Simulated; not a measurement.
BaO2: relaxing the cell moves the phonons

BaO2 in the CaC2 structure, in a typed cell, not relaxed.

```
Ba O
1.0
    -1.93500    1.93500    3.46500
     1.93500   -1.93500    3.46500
     1.93500    1.93500   -3.46500
Ba O
1 2
Direct
  0.00000 0.00000 0.00000
  0.39177 0.39177 0.00000
  0.60823 0.60823 0.00000
```

Settings of the calculation: PBE; all-electron PAW datasets (no frozen core) at 870 eV; k mesh 6×6×6; fixed occupations; no spin. Harmonic phonons by linear response, frequencies in cm⁻¹, imaginary ones marked i; at Γ the three translations are left out and no LO–TO term is added.

Caveats: coarse k mesh; atoms are off their rest positions.

At 17.30 Å³ an atom it gives top Γ mode (cm⁻¹) 857; lowest Γ mode (cm⁻¹) 120; mean ε∞ 3.51; mean Born charge of Ba (e) 2.87.

Question: Now relax cell and atoms with PBE and repeat. What volume and frequencies result?

Answer: 
| cell | cutoff (eV) | volume (Å³/atom) | top Γ mode (cm⁻¹) | lowest Γ mode (cm⁻¹) | mean ε∞ | mean Born charge of Ba (e) |
| --- | --- | --- | --- | --- | --- | --- |
| relaxed cell | 940 | 16.98 | 876 | 131 | 3.53 | 2.88 |

From these two points, −d ln ω / d ln V for the top Γ mode is about 1.1 (internal coordinates moved too).
